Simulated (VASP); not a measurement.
# MgBr2 (Fm-3m) in VASP: notebook, part 2 of 2

VASP 6.6.1. The steps go on from the part before.

## 3. Electric field gradients, PBE

The input, INCAR:

```
PREC = Accurate
ENCUT = 520
EDIFF = 1E-8
ISMEAR = -1
SIGMA = 0.05
LREAL = False
LASPH = True
NELM = 100
ALGO = Normal
ISIF = 2
LWAVE = False
LCHARG = False
GGA = PE
LEFG = True
NBANDS = 15
```

The input, KPOINTS:

```
Automatic mesh
0
Gamma
  9 9 9
```

The input, POSCAR:

```
MgBr2
1.0
    0.0000000000      3.4203168732      3.4203168732
    3.4203168732      0.0000000000      3.4203168732
    3.4203168732      3.4203168732      0.0000000000
Mg Br
1 2
Direct
    0.0000000000      0.0000000000      0.0000000000
    0.2500000000      0.2500000000      0.2500000000
    0.7500000000      0.7500000000      0.7500000000
```

Potentials or basis: VASP PAW PBE potentials, release 64 (Mg, Br).

Run with:

```bash
$ cat potpaw_PBE.64/Mg/POTCAR potpaw_PBE.64/Br/POTCAR > POTCAR
$ mpirun -np 1 vasp_std > vasp.out
```

OUTCAR:

```text
PREC = Accurate
   ENCUT = 520
   EDIFF = 1E-8
   ISMEAR = -1
   LREAL = False
   LASPH = True
   NELM = 100
   ISIF = 2
   GGA = PE

 ion  position               nearest neighbor table
   1  0.000  0.000  0.000-   3 2.96   3 2.96   3 2.96   2 2.96   2 2.96   2 2.96   3 2.96   2 2.96

   2  0.250  0.250  0.250-   1 2.96   1 2.96   1 2.96   1 2.96
   3  0.750  0.750  0.750-   1 2.96   1 2.96   1 2.96   1 2.96

  LATTYP: Found a face centered cubic cell.
 ALAT       =     6.8406337464

  Lattice vectors:

 A1 = (   0.0000000000,   3.4203168732,   3.4203168732)
 A2 = (   3.4203168732,   0.0000000000,   3.4203168732)
 A3 = (   3.4203168732,   3.4203168732,   0.0000000000)

Analysis of symmetry for initial positions (statically):
=====================================================================
 Subroutine PRICEL returns:
 Original cell was already a primitive cell.

 Routine SETGRP: Setting up the symmetry group for a
 face centered cubic supercell.

 Subroutine GETGRP returns: Found 48 space group operations
 (whereof 48 operations were pure point group operations)
 out of a pool of 48 trial point group operations.

The static configuration has the point symmetry O_h .

Analysis of symmetry for dynamics (positions and initial velocities):
=====================================================================
 Subroutine PRICEL returns:
 Original cell was already a primitive cell.

 Routine SETGRP: Setting up the symmetry group for a
 face centered cubic supercell.

 Subroutine GETGRP returns: Found 48 space group operations
[... 587 lines left out ...]
     12       9.9841      0.00000
     13       9.9841      0.00000
     14      10.4600      0.00000
     15      10.7243      0.00000

 [... further k-points ...]

------------------------ aborting loop because EDIFF is reached ----------------------------------------

  FORCE on cell =-STRESS in cart. coord.  units (eV):
  Direction    XX          YY          ZZ          XY          YZ          ZX
  --------------------------------------------------------------------------------------
  -------------------------------------------------------------------------------------
  Total       -0.0386965     -0.0386965     -0.0386965     -0.0000000      0.0000000     -0.0000000
  in kB       -0.7747344     -0.7747344     -0.7747344     -0.0000000      0.0000000     -0.0000000
  external PRESSURE =      -0.7747344 kB  Pullay stress =       0.0000000 kB

 VOLUME and BASIS-vectors are now :
 -----------------------------------------------------------------------------
  energy-cutoff  :      520.00
  volume of cell :       80.03
      direct lattice vectors                 reciprocal lattice vectors
     0.000000000  3.420316873  3.420316873    -0.146185286  0.146185286  0.146185286
     3.420316873  0.000000000  3.420316873     0.146185286 -0.146185286  0.146185286
     3.420316873  3.420316873  0.000000000     0.146185286  0.146185286 -0.146185286

 POSITION                                       TOTAL-FORCE (eV/Angst)
 -----------------------------------------------------------------------------------
      0.00000      0.00000      0.00000         0.000000     -0.000000      0.000000
      1.71016      1.71016      1.71016         0.000000      0.000000     -0.000000
      5.13048      5.13048      5.13048        -0.000000     -0.000000      0.000000
 -----------------------------------------------------------------------------------
    total drift:                                0.000000      0.000000      0.000000

  FREE ENERGIE OF THE ION-ELECTRON SYSTEM (eV)
  ---------------------------------------------------
  free  energy   TOTEN  =        -8.1678396256 eV

  energy  without entropy=       -8.1678396249  energy(sigma->0) =       -8.16783963

 Electric field gradients (V/A^2)
---------------------------------------------------------------------
 ion       V_xx      V_yy      V_zz      V_xy      V_xz      V_yz
---------------------------------------------------------------------
   1       0.000     0.000    -0.000    -0.000    -0.000    -0.000
   2       0.000    -0.000    -0.000    -0.000    -0.000    -0.000
   3      -0.000    -0.000    -0.000    -0.000    -0.000    -0.000
---------------------------------------------------------------------

 Electric field gradients after diagonalization (V/A^2)
 (convention: |V_zz| > |V_xx| > |V_yy|)
----------------------------------------------------------------------
 ion       V_xx      V_yy      V_zz     asymmetry (V_yy - V_xx)/ V_zz
----------------------------------------------------------------------
   1       0.000     0.000    -0.000       0.000
   2       0.000     0.000    -0.000       0.000
   3       0.000     0.000    -0.000       0.000
----------------------------------------------------------------------

           NMR quadrupolar parameters

 Cq : quadrupolar parameter    Cq=e*Q*V_zz/h
 eta: asymmetry parameters     (V_yy - V_xx)/ V_zz
 Q  : nuclear electric quadrupole moment in mb (millibarn)
----------------------------------------------------------------------
 ion       Cq(MHz)       eta       Q (mb)
----------------------------------------------------------------------
   1      -0.000       0.000       1.000
   2      -0.000       0.000       1.000
   3      -0.000       0.000       1.000
----------------------------------------------------------------------
```

It took 43 s on 1 thread of AMD EPYC 7R13 (Zen 3), shared host; peak memory 0.18 GiB.

What came out:

| Quantity | Value |
| --- | --- |
| Free energy | -8.1678 eV |
| Pressure | -0.1 GPa |
| Band gap on the k mesh | 1.73 eV, indirect (least direct gap 2.68 eV) |

Electric field gradients, principal values (V/Å²):
| atom | Vxx | Vyy | Vzz |
| --- | --- | --- | --- |
| 1 Mg | 0.000 | 0.000 | 0.000 |
| 2 Br | 0.000 | 0.000 | 0.000 |
| 3 Br | 0.000 | 0.000 | 0.000 |

Caveat: an odd mesh through Γ misses points on the zone boundary, where band edges often lie. PBE gaps usually lie below the measured ones, often by a third to a half.

## 4. Electric field gradients, PBE

The input, INCAR:

```
SYSTEM = MgBr2
PREC = Accurate
ENCUT = 520
EDIFF = 1E-8
ISMEAR = -1
SIGMA = 0.05
LREAL = .False.
LASPH = .True.
NELM = 100
ALGO = Normal
ISIF = 2
LWAVE = .False.
LCHARG = .False.
GGA = PE
LEFG = .True.
NBANDS = 15
```

The input, KPOINTS:

```
Automatic mesh
0
Gamma
  9 9 9
  0 0 0
```

POSCAR is that of step 3.

Potentials or basis: VASP PAW PBE potentials, release 64 (Mg, Br).

Run with:

```bash
$ cat potpaw_PBE.64/Mg/POTCAR potpaw_PBE.64/Br/POTCAR > POTCAR
$ mpirun -np 1 vasp_std > vasp.out
```

OUTCAR:

```text
SYSTEM = MgBr2
   PREC = Accurate
   ENCUT = 520
   EDIFF = 1E-8
   ISMEAR = -1
   LREAL = .False.
   LASPH = .True.
   NELM = 100
   ISIF = 2
   GGA = PE

 ion  position               nearest neighbor table
   1  0.000  0.000  0.000-   3 2.96   3 2.96   3 2.96   2 2.96   2 2.96   2 2.96   3 2.96   2 2.96

   2  0.250  0.250  0.250-   1 2.96   1 2.96   1 2.96   1 2.96
   3  0.750  0.750  0.750-   1 2.96   1 2.96   1 2.96   1 2.96

  LATTYP: Found a face centered cubic cell.
 ALAT       =     6.8406337464

  Lattice vectors:

 A1 = (   0.0000000000,   3.4203168732,   3.4203168732)
 A2 = (   3.4203168732,   0.0000000000,   3.4203168732)
 A3 = (   3.4203168732,   3.4203168732,   0.0000000000)

Analysis of symmetry for initial positions (statically):
=====================================================================
 Subroutine PRICEL returns:
[... 630 lines left out ...]
     3.420316873  0.000000000  3.420316873     0.146185286 -0.146185286  0.146185286
     3.420316873  3.420316873  0.000000000     0.146185286  0.146185286 -0.146185286

 POSITION                                       TOTAL-FORCE (eV/Angst)
 -----------------------------------------------------------------------------------
      0.00000      0.00000      0.00000         0.000000     -0.000000      0.000000
      1.71016      1.71016      1.71016         0.000000      0.000000     -0.000000
      5.13048      5.13048      5.13048        -0.000000     -0.000000      0.000000
 -----------------------------------------------------------------------------------
    total drift:                                0.000000      0.000000      0.000000

  FREE ENERGIE OF THE ION-ELECTRON SYSTEM (eV)
  ---------------------------------------------------
  free  energy   TOTEN  =        -8.1678396256 eV

  energy  without entropy=       -8.1678396249  energy(sigma->0) =       -8.16783963

 Electric field gradients (V/A^2)
---------------------------------------------------------------------
 ion       V_xx      V_yy      V_zz      V_xy      V_xz      V_yz
---------------------------------------------------------------------
   1       0.000     0.000    -0.000    -0.000    -0.000    -0.000
   2       0.000    -0.000    -0.000    -0.000    -0.000    -0.000
   3      -0.000    -0.000    -0.000    -0.000    -0.000    -0.000
---------------------------------------------------------------------

 Electric field gradients after diagonalization (V/A^2)
 (convention: |V_zz| > |V_xx| > |V_yy|)
----------------------------------------------------------------------
 ion       V_xx      V_yy      V_zz     asymmetry (V_yy - V_xx)/ V_zz
----------------------------------------------------------------------
   1       0.000     0.000    -0.000       0.000
   2       0.000     0.000    -0.000       0.000
   3       0.000     0.000    -0.000       0.000
----------------------------------------------------------------------

           NMR quadrupolar parameters

 Cq : quadrupolar parameter    Cq=e*Q*V_zz/h
 eta: asymmetry parameters     (V_yy - V_xx)/ V_zz
 Q  : nuclear electric quadrupole moment in mb (millibarn)
----------------------------------------------------------------------
 ion       Cq(MHz)       eta       Q (mb)
----------------------------------------------------------------------
   1      -0.000       0.000       1.000
   2      -0.000       0.000       1.000
   3      -0.000       0.000       1.000
----------------------------------------------------------------------
```

stdout:

```text
POSCAR found type information on POSCAR MgBr
 POSCAR found :  2 types and       3 ions
 scaLAPACK will be used
 LDA part: xc-table for (Slater+PW92), standard interpolation
 POSCAR, INCAR and KPOINTS ok, starting setup
 FFT: planning ... GRIDC
 FFT: planning ... GRID_SOFT
 FFT: planning ... GRID
 WAVECAR not read
 entering main loop
ion   1

ion   2

ion   3
```

Run time: 40 s. Hardware: 1 thread of AMD EPYC 7R13 (Zen 3), shared host; peak memory 0.18 GiB.

What came out:

* Free energy: -8.1678 eV
* Pressure: -0.1 GPa
* Band gap on the k mesh: 1.73 eV, indirect (least direct gap 2.68 eV)

Levels at points of the mesh, in eV from the valence-band top:
| k point | band 5 | band 6 | band 7 | band 8 | band 9 | band 10 | band 11 | band 12 |
| --- | --- | --- | --- | --- | --- | --- | --- | --- |
| (0.00, 0.00, 0.00) | -2.86 | -0.95 | -0.95 | -0.95 | 1.73 | 4.74 | 4.74 | 4.74 |

Electric field gradients, principal values (V/Å²):
```
atom    Vxx    Vyy    Vzz
1 Mg  0.000  0.000  0.000
2 Br  0.000  0.000  0.000
3 Br  0.000  0.000  0.000
```

Caveat: an odd mesh through Γ misses points on the zone boundary, where band edges often lie. A hybrid or GW would open this gap; PBE tends to underestimate it.
